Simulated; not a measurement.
# Notes on VF2

```
V F
1.0
     4.90488    0.00000    0.00000
     0.00000    4.90488    0.00000
     0.00000    0.00000    3.22423
V F
2 4
Direct
  0.00000 0.00000 0.00000
  0.50000 0.50000 0.50000
  0.30400 0.30400 0.00000
  0.69600 0.69600 0.00000
  0.80400 0.19600 0.50000
  0.19600 0.80400 0.50000
```

Single point with PBEsol, with U_eff = 5.12 eV on V d (all-electron-ortho-atomic projectors), collinear spin. Cutoff 420 eV, PAW datasets, 5×5×7 Γ-centred k mesh, gaussian filling (width 0.0326 eV).

Magnetic state (reached from a saved solution, and it need not be the lowest): V1 up, V2 up.

**Contacts.** V–F at 2.11 Å: least valence density 0.34 e/Å³ and ELF 0.04 there. These are pseudo-fields; inside the PAW spheres they differ from the all-electron ones.
**Electronic structure.** The gap is 2.68 eV, direct at the points sampled. A semilocal functional usually gives too small a gap.
**Band edges.** Within 0.7 eV of the edges, the states project mainly on V d (76 %) and F p (23 %) below the gap and on V s (75 %) and F s (19 %) above it.
**Forces.** Nearly at rest: the largest force is 0.024 eV/Å.

Origin: a known structure type with other elements, at an estimated volume, so it need not be a known compound.

Time and hardware: the run behind this (6 atoms in its input) took 41 s of wall time on one thread (processor not recorded). The command was `dft run input.yaml --threads 1 --pin off --max-ram 2560MiB --backend cpu --events-out ev --progress --plain --runs-dir out`. The program was a development build.
